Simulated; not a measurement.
# ZrAs (P6mm): further runs, part 2 of 2

## 3. Band structure, RPBE

The input, input.yaml:

```yaml
crystal:
  lattice:
    - [2.9485508, 0.0, 0.0]
    - [-1.4742754, 2.5535199, 0.0]
    - [0.0, 0.0, 5.81008227]
  atoms:
    - { symbol: Zr, position: [0.0, 0.0, 0.38862889] }
    - { symbol: As, position: [0.0, 0.0, 0.98608461] }
hamiltonian:
  xc: rpbe
  pseudopotentials: { kind: paw }
kpoints:
  mp_grid: { grid: [10, 10, 5] }
  band_path:
    path:
      - [[0.0, 0.0, 0.0], [0.5, 0.0, 0.0], [0.3333333333, 0.3333333333, 0.0], [0.0, 0.0, 0.0], [0.0, 0.0, 0.5], [0.5, 0.0, 0.5], [0.3333333333, 0.3333333333, 0.5], [0.0, 0.0, 0.5]]
      - [[0.5, 0.0, 0.5], [0.5, 0.0, 0.0]]
      - [[0.3333333333, 0.3333333333, 0.0], [0.3333333333, 0.3333333333, 0.5]]
    npoints: 14
scf:
  occupations: { method: fermi_dirac, width: 0.05 }
  n_extra_bands: 6
output:
  forces: true
  stress: true
  eigenvalues: true
  fatbands: false
```

Potentials or basis: built-in PAW.

Command:

```
$ dft run input.yaml --threads 2 --pin off --max-ram 5632MiB --backend cpu --events-out ev --progress --plain --runs-dir out
```

Standard output:

```text
Warning: RAYON_NUM_THREADS=2 ignored (pool sized by the plan → 2); use --threads N
scf.n_extra_bands = 6 over 14 filled bands (N_el = 27.0): the run solves 20 bands
Engine: dft, aarch64-unknown-linux-gnu
Pseudopotentials: kind: paw
Pseudopotential: Zr, paw, valence charge 12, recommended cutoff 420 eV (normal), Zr.paw
Pseudopotential: As, paw, valence charge 15, recommended cutoff 420 eV (normal), As.paw
Functional definition: RPBE
  parameter kappa = 0.804
  parameter beta = 0.06672455060314922
  exchange = rpbe_x(kappa = kappa, mu = beta*pi^2/3)
  correlation = pbe_c(beta = beta)
Crystal: 2 atoms, lattice volume = 43.745 Å³
Basis set: ecut = 420 eV, 835 PW (Γ), exchange–correlation on 40×40×80 points (8 copies of the dense FFT grid, shifted against one another)
Bands: 20, of which v1, the nominal top of the filled ones, is band 14 counted from 1 (13 counted from 0)
Symmetry: 12 space group operations
Space group: P6mm (ITA 183), of the structure as read, at distance tolerance 3.5e-5 Å
k-points: 42 of 500 (time reversal used)
Non-local potential: Zr, projectors of the file, l = 0: 3, l = 1: 2, l = 2: 2, l = 3: 2
Non-local potential: As, projectors of the file, l = 0: 2, l = 1: 2, l = 2: 3, l = 3: 1
PAW form: soft (Blöchl's): semilocal exchange-correlation on the pseudo side does not see the compensation charge
PAW frozen core: Zr, regenerated for the run's functional, and the local potential with it (the file was generated under x = pbe(κ = 0.804, μ = 0.2195149727645171), c = pbe(β = 0.06672455060314922))
PAW frozen core: As, regenerated for the run's functional, and the local potential with it (the file was generated under x = pbe(κ = 0.804, μ = 0.2195149727645171), c = pbe(β = 0.06672455060314922))
PAW one-centre angular grid: Zr, 590 points (default); XC on 64 Gauss nodes
PAW one-centre angular grid: As, 590 points (default); XC on 64 Gauss nodes
Initial density: superposition of atomic densities (neutral atoms: chi_scale 0, normalization atom), corrected by the library's trained network
Initial wavefunctions: pseudopotential atomic-orbital guess
Functional: x = rpbe, c = pbe(β = 0.06672455060314922)
SCF iter   1: F=—  HF=-9050.978249 eV  |F-HF|=—  |Δ(HF+E_count)|=         —  Δρ=4.38e-3  dr2=1.08e-2  ethr=1.77e-3  ⟨swp⟩=5.2  Hψ=3950  notcnv=0  defer=5
preconditioner: auto → Kerker (q_TF=auto, 2.517 Å⁻¹)  [metal: Δε(μ)=0.014 eV  Ē_g=8.293 eV  σ=0.050 eV  W_gap=0.07  n_scr=10 (ndim 8)  ℏωp=16.8 eV  f_vac=0.000  D(μ)=3.36/eV (n_scr^D=36)]
SCF iter   2: F=—  HF=-9050.978851 eV  |F-HF|=—  |Δ(HF+E_count)|=   6.02e-4  Δρ=2.65e-3  dr2=4.24e-3  ethr=3.98e-5  ⟨swp⟩=1.3  Hψ=1297  notcnv=0  defer=9
SCF iter   3: F=—  HF=-9050.979477 eV  |F-HF|=—  |Δ(HF+E_count)|=   6.27e-4  Δρ=6.62e-4  dr2=3.67e-4  ethr=1.57e-5  ⟨swp⟩=2.8  Hψ=1396  notcnv=0  defer=9
SCF iter   4: F=—  HF=-9050.979337 eV  |F-HF|=—  |Δ(HF+E_count)|=   1.40e-4  Δρ=2.99e-4  dr2=4.40e-5  ethr=1.36e-6  ⟨swp⟩=2.0  Hψ=1306  notcnv=0  defer=9
SCF iter   5: F=—  HF=-9050.979330 eV  |F-HF|=—  |Δ(HF+E_count)|=   6.55e-6  Δρ=8.89e-5  dr2=4.49e-6  ethr=1.63e-7  ⟨swp⟩=2.0  Hψ=1005  notcnv=0  defer=9
SCF iter   6: F=—  HF=-9050.979332 eV  |F-HF|=—  |Δ(HF+E_count)|=   1.29e-6  Δρ=2.12e-5  dr2=5.07e-7  ethr=1.66e-8  ⟨swp⟩=2.0  Hψ=1327  notcnv=0  defer=9
SCF iter   7: F=-9050.979332 eV  HF=-9050.979332 eV  |F-HF|=1.32e-8  |Δ(HF+E_count)|=   2.16e-8  Δρ=4.42e-6  dr2=2.38e-8  ethr=3.70e-10  ⟨swp⟩=7.3  Hψ=3674  notcnv=0
SCF 1 converged in 7 iterations: F = -9050.979332 eV  dr2 = 2.38e-8
NSCF: frozen V_eff on 129 k-points
SCF converged after 7 iterations
Free energy (F): -9050.979332 eV
Harris-Foulkes:  -9050.979332 eV  (|F-HF|=1.32e-8)
Internal energy: -9050.953500 eV  (E = F + TS)
E sigma→0 (E₀):  -9050.966416 eV
Entropy (-TS):   -0.025832 eV (-12.916 meV/atom)
Fermi energy:    12.701625 eV
--- Per-component energies (eV) ---
  E_band       = -310.360353
  E_kinetic    = 441.947508
  E_local      = -2552.423613  (includes V_loc(G=0)·N_el)
  E_nonlocal   = -591.092870
  E_hartree    = 1254.184123
  E_xc         = -242.893479
  E_vxc        = -272.347439  (∫ρ·V_xc dr)
  E_paw        = -4800.842300  (= ΣΔE_a)
  E_vpaw       = 155.189960  (= ΣTr[D̂ρ^β])
  E_aug_tail   = 0.000032  (compensation charges beyond the density's cutoff)
  E_ewald      = -2559.521118
  E_core_change = -0.311782  (= ΣΔE_core)
  E_smearing   = -0.025832  (= −TS)
  E_closure    = -0.000000  (closes the sum)
  Σ components = -9050.979332   (vs F -9050.979332, Δ=0.00e0)
--- Forces (eV/Å), atoms counted from 1 ---
  atom   1  Zr     0.00000000     0.00000000     5.00719883
  atom   2  As     0.00000000     0.00000000    -5.00748549
  max |Σ_I F_I| component: 2.87e-4 eV/Å
--- Stress (GPa, compression-positive) ---
       11.727069       0.000000       0.000000
        0.000000      11.727069       0.000000
       -0.000000       0.000000      30.526675
  P = ⅓ Tr σ = 17.9936 GPa (179.936 kbar)
--- Band table (eV; the first three rows and the last of 42) ---
  k-point 0: bands = ["-35.9016", "-23.2867", "-23.2867", "-23.1039", "-23.1028", "-23.1028", "-14.2408", "-13.1517", "-13.1517", "-0.7040", "8.7369", "9.1852", "13.1522", "14.0269", "14.0269", "16.2252", "16.2252", "19.0754", "19.0754", "21.6010"]
  k-point 1: bands = ["-35.9016", "-23.2867", "-23.2867", "-23.1043", "-23.1028", "-23.1028", "-14.2416", "-13.1516", "-13.1516", "-0.6497", "8.0016", "9.5389", "13.8563", "14.0280", "14.0280", "16.1614", "16.1614", "19.2155", "19.2155", "21.2698"]
  k-point 2: bands = ["-35.9015", "-23.2867", "-23.2867", "-23.1048", "-23.1028", "-23.1028", "-14.2428", "-13.1516", "-13.1516", "-0.5579", "7.3193", "9.6931", "14.0298", "14.0298", "15.0639", "16.0671", "16.0671", "19.4393", "19.4393", "20.6132"]
  k-point 41: bands = ["-35.6265", "-23.2721", "-23.2615", "-23.1169", "-23.1135", "-23.0800", "-14.3564", "-14.0696", "-13.9384", "3.7297", "8.1095", "9.2593", "11.2249", "12.5819", "13.0967", "13.7654", "14.4951", "19.0995", "19.3441", "20.3742"]
```

It took 4.2 s on 2 threads of Arm Neoverse V2, shared host; peak memory 0.34 GiB.

What came out:

```yaml
Free_energy: -9050.9793 eV
Pressure: 18.0 GPa
Largest_force: 5.007 eV/Å
Band_gap_on_the_k_mesh: none (metal or under the smearing width)
```

Forces in eV/Å, atoms in the order of the input:
```
Zr   0.000  0.000  5.007
As   0.000  0.000 -5.007
```

Levels at the corners of the path, in eV from the Fermi level:
| point | band 10 | band 11 | band 12 | band 13 | band 14 | band 15 | band 16 | band 17 |
| --- | --- | --- | --- | --- | --- | --- | --- | --- |
| Γ | -13.41 | -3.96 | -3.52 | 0.45 | 1.33 | 1.33 | 3.52 | 3.52 |
| M | -9.69 | -5.79 | -2.60 | -1.31 | -0.65 | 1.46 | 3.45 | 4.16 |
| K | -8.96 | -4.04 | -4.04 | -0.10 | 0.04 | 0.04 | 0.85 | 0.85 |
| Γ | -13.41 | -3.96 | -3.52 | 0.45 | 1.33 | 1.33 | 3.52 | 3.52 |
| A | -13.24 | -5.48 | -2.99 | 1.33 | 1.33 | 2.59 | 3.35 | 3.35 |
| L | -9.52 | -5.98 | -2.77 | -1.82 | -0.08 | 1.23 | 2.34 | 4.75 |
| H | -8.78 | -4.20 | -4.20 | -1.47 | 0.27 | 0.27 | 1.36 | 1.36 |
| A | -13.24 | -5.48 | -2.99 | 1.33 | 1.33 | 2.59 | 3.35 | 3.35 |
| L | -9.52 | -5.98 | -2.77 | -1.82 | -0.08 | 1.23 | 2.34 | 4.75 |
| M | -9.69 | -5.79 | -2.60 | -1.31 | -0.65 | 1.46 | 3.45 | 4.16 |
| K | -8.96 | -4.04 | -4.04 | -0.10 | 0.04 | 0.04 | 0.85 | 0.85 |
| H | -8.78 | -4.20 | -4.20 | -1.47 | 0.27 | 0.27 | 1.36 | 1.36 |

Caveat: so large a pressure means that the cell lies far from this level's equilibrium, or that cutoff or potentials fall short; this functional lacks dispersion, which binds the layers, so the pressure and a relaxed spacing across them are unreliable; the PAW data sets come from PBE, with cores solved anew for the run's functional, which leaves a small shift of forces and pressure; forces of over 1 eV/Å show positions far from the minimum, so gaps and moduli don't describe the material at rest.

## 4. Band structure, revPBE

Changes to input.yaml since step 3:

```diff
@@ -9,3 +9,3 @@
 hamiltonian:
-  xc: rpbe
+  xc: revpbe
   pseudopotentials: { kind: paw }
```

Command:

```
$ dft run input.yaml --threads 2 --pin off --max-ram 5632MiB --backend cpu --events-out ev --progress --plain --runs-dir out
```

Wall time 4.1 s (2 threads of Arm Neoverse V2, shared host); peak memory 0.34 GiB.

It converged, with:

```yaml
Free_energy: -9047.3525 eV
Pressure: 17.4 GPa
Largest_force: 4.981 eV/Å
Band_gap_on_the_k_mesh: none (metal or under the smearing width)
```

Forces in eV/Å, atoms in the order of the input:
```
Zr   0.000  0.000  4.981
As   0.000  0.000 -4.981
```

Stress tensor (GPa, compression positive):
```
11.17  0.00  0.00
 0.00 11.17  0.00
 0.00  0.00 29.99
```

Levels at the corners of the path, in eV from the Fermi level:
```tsv
point	band 11	band 12	band 13	band 14	band 15	band 16
Γ	-3.96	-3.51	0.44	1.33	1.33	3.52
M	-5.79	-2.60	-1.31	-0.64	1.46	3.44
K	-4.04	-4.04	-0.09	0.04	0.04	0.85
Γ	-3.96	-3.51	0.44	1.33	1.33	3.52
A	-5.48	-2.99	1.33	1.33	2.59	3.35
L	-5.98	-2.77	-1.82	-0.08	1.23	2.34
H	-4.20	-4.20	-1.47	0.27	0.27	1.36
A	-5.48	-2.99	1.33	1.33	2.59	3.35
L	-5.98	-2.77	-1.82	-0.08	1.23	2.34
M	-5.79	-2.60	-1.31	-0.64	1.46	3.44
K	-4.04	-4.04	-0.09	0.04	0.04	0.85
H	-4.20	-4.20	-1.47	0.27	0.27	1.36
```

Caveat: so large a pressure means that the cell lies far from this level's equilibrium, or that cutoff or potentials fall short; this functional lacks dispersion, which binds the layers, so the pressure and a relaxed spacing across them are unreliable; the PAW data sets come from PBE, with cores solved anew for the run's functional, which leaves a small shift of forces and pressure; forces of over 1 eV/Å show positions far from the minimum, so gaps and moduli don't describe the material at rest.

## 5. Overview

| level | spin | k mesh | gap on the mesh (eV) | pressure (GPa) | largest force (eV/Å) |
| --- | --- | --- | --- | --- | --- |
| PBEsol | SOC, no magnetisation | 7 × 7 × 4 | none | 11.2 | 4.41 |
| RPBE | off | 10 × 10 × 5 | none | 18.0 | 5.01 |
| revPBE | off | 10 × 10 × 5 | none | 17.4 | 4.98 |

Alike in all rows: task band structure; potentials or basis built-in PAW; cell as given; cutoff (eV) 420; smearing fermi-dirac 0.05 eV.

The pressure there spans 11.2 GPa (PBEsol) to 18.0 GPa (RPBE); a positive pressure means that this level wants a larger cell, a negative one a smaller.

Caveats: this functional lacks dispersion, which binds the layers, so the pressure and a relaxed spacing across them are unreliable; the PAW data sets come from PBE, with cores solved anew for the run's functional, which leaves a small shift of forces and pressure; forces of over 1 eV/Å show positions far from the minimum, so gaps and moduli don't describe the material at rest; so large a pressure means that the cell lies far from this level's equilibrium, or that cutoff or potentials fall short (some runs).

Total energies depend on the potentials used, so only differences within one code and one set of settings carry meaning.
